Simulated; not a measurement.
Method: DFT PBE, scalar-relativistic, plane waves, PAW. Cutoff 420 eV, Γ-centred meshes of about 0.25 Å⁻¹ or finer for metals and 0.3 Å⁻¹ for insulators (2π included), Gaussian smearing. Collinear spin where magnetic atoms keep a moment.

This relaxed Cr4GeS2 cell comes from a structure search over trial cells. It has opposed moments up to 3.0 μB.

```xyz
7
Lattice="3.4159 0.0000 0.0000 0.0000 3.4159 0.0000 0.0000 0.0000 9.0434" Properties=species:S:1:pos:R:3 pbc="T T T"
Cr    1.7079    0.0000    0.0151
Cr    0.0000    1.7079    0.0151
Cr    1.7079    1.7079    2.5525
Cr    1.7079    1.7079    7.1352
Ge    0.0000    0.0000    4.1403
S     0.0000    0.0000    7.1467
S     0.0000    0.0000    1.6037
```

Wave vectors count in units of this cell's reciprocal vectors.

Question: Does it survive phonon and random-displacement tests?

Answer: No. The phonons on a 2×2×1 q mesh of the computed 7-atom cell go imaginary, to 127i cm⁻¹ at q = (-0.50, -0.50, 0.00). (Phonon run: 10×10×4 k mesh, Gaussian smearing of 0.10 eV.) With atoms moved at random and symmetry off, it falls by 162 meV/atom into Amm2 (No. 38). Conventional cell: a = 3.030 Å, b = 3.707 Å, c = 18.143 Å. Cr on its first site has 2 S at 2.39 Å, 6 Cr at 2.40–2.50 Å, 2 S at 2.76 Å, 2 Cr at 3.03 Å and 1 Cr at 3.21 Å; around Cr on its second site lie 2 S at 2.52 Å, 4 Ge at 2.71 Å, 2 Cr at 3.03 Å and 1 Cr at 3.21 Å; Ge is surrounded by 5 Cr at 2.60–2.71 Å; S on its first site has 6 Cr at 2.39 Å, 2 Cr at 2.76 Å and 2 S at 3.03 Å; 3 more sites not described.

```xyz
7
Lattice="3.0300 0.0000 0.0000 0.0000 1.8534 9.0715 0.0000 -1.8534 9.0715" Properties=species:S:1:pos:R:3 pbc="T T T"
Cr    1.5150    0.0000    8.3557
Cr    1.5150    0.0000   11.5690
Cr    0.0000    0.0000   17.2277
Cr    0.0000    0.0000    6.3724
Ge    0.0000    0.0000    3.7722
S     1.5150    0.0000   15.3849
S     1.5150    0.0000    0.7882
```

No Hubbard U is applied to the 3d shell of Cr. Phonons of metals hang on the k mesh and the smearing.

Wall-clock times, where recorded: PBE cell relaxation (2 runs, 7 atoms), 11 min each on one thread; PBE phonon run, 12 min on 3 threads. They ran on AMD EPYC 9R45 (Zen 5). Launch command of the longest: `dft run input.yaml --threads 3 --pin off --max-ram 7680MiB --backend cpu --events-out ev --progress --plain --runs-dir out`. The times give a sense of scale, and aren't a controlled comparison. The hosts were shared, and the program was a development build.
